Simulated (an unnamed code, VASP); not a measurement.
# HfS2: VASP beside the unnamed code

File INCAR:

```
SYSTEM = HfS2
  PREC = Accurate
  ENCUT = 520
  EDIFF = 1E-6
  ISMEAR = 0
  SIGMA = 0.05
  LREAL = .False.
  LASPH = .True.
  NELM = 100
  ALGO = Normal
  ISIF = 2
  LWAVE = .False.
  LCHARG = .True.
  LDIPOL = .True.
  IDIPOL = 3
  DIPOL = 0.5 0.5 0.255
  GGA = PE
  IVDW = 12
  LELF = .True.
  LVHAR = .True.
  LVACPOTAV = .True.
  NBANDS = 18
```

The input KPOINTS:

```
regular mesh
0
Gamma
  9 9 1
  0 0 0
```

POSCAR

```
HfS2
1.0
    3.6183553018      0.0000000000      0.0000000000
   -1.8091776509      3.1335876113      0.0000000000
    0.0000000000      0.0000000000     23.3218276979
Hf S
1 2
Direct
    0.0000000000      0.0000000000      0.2553597858
    0.3333333333      0.6666666667      0.3177672841
    0.6666666667      0.3333333333      0.1929522874
```

Input for the unnamed code:

```yaml
crystal:
  lattice:
    - [3.6183553018, 0.0, 0.0]
    - [-1.8091776509, 3.1335876113, 0.0]
    - [0.0, 0.0, 23.3218276979]
  atoms:
    - { symbol: Hf, position: [0.0, 0.0, 0.2553597858] }
    - { symbol: S, position: [0.3333333333, 0.6666666667, 0.3177672841] }
    - { symbol: S, position: [0.6666666667, 0.3333333333, 0.1929522874] }
basis:
  ecutwfc: 420
kpoints:
  mp_grid: { grid: [9, 9, 1] }
hamiltonian:
  xc: pbe
  dispersion: d3bj
scf:
  occupations: { method: gaussian, width: 0.05 }
output:
  forces: true
  eigenvalues: true
efield:
  axis: 3
  dipole_correction: true
  ramp_width: 0.04
```

Alike in both runs: task single point; functional PBE; dispersion D3(BJ); k mesh 9 × 9 × 1; occupations gaussian, width 0.05 eV; no spin polarisation.

|  | VASP | unnamed code |
| --- | --- | --- |
| version | VASP 6.6.1 | unnamed code |
| potentials or method | VASP PAW PBE potentials, release 64 (Hf_pv, S) | scalar-relativistic, plane waves, PAW |
| plane-wave cutoff (eV) | 520 | 420 |
| valence electrons in the cell | 22 | 38 |

The unnamed code gave:

* gap on the k mesh at the Fermi level (eV): 1.23
* least direct gap on the mesh (eV): 2.06
* rms of the force components (eV/Å): 0.001

Problem. Estimate VASP's values.

Solution. gap on the k mesh at the Fermi level (eV): 1.25; least direct gap on the mesh (eV): 2.08; rms of the force components (eV/Å): 0.032.

Atom by atom the forces differ by 0.031 eV/Å (rms over components). The two sets of potentials don't hold the same shells in valence.

Caveats: spin-orbit coupling is left out, which moves the levels of the heavy elements.
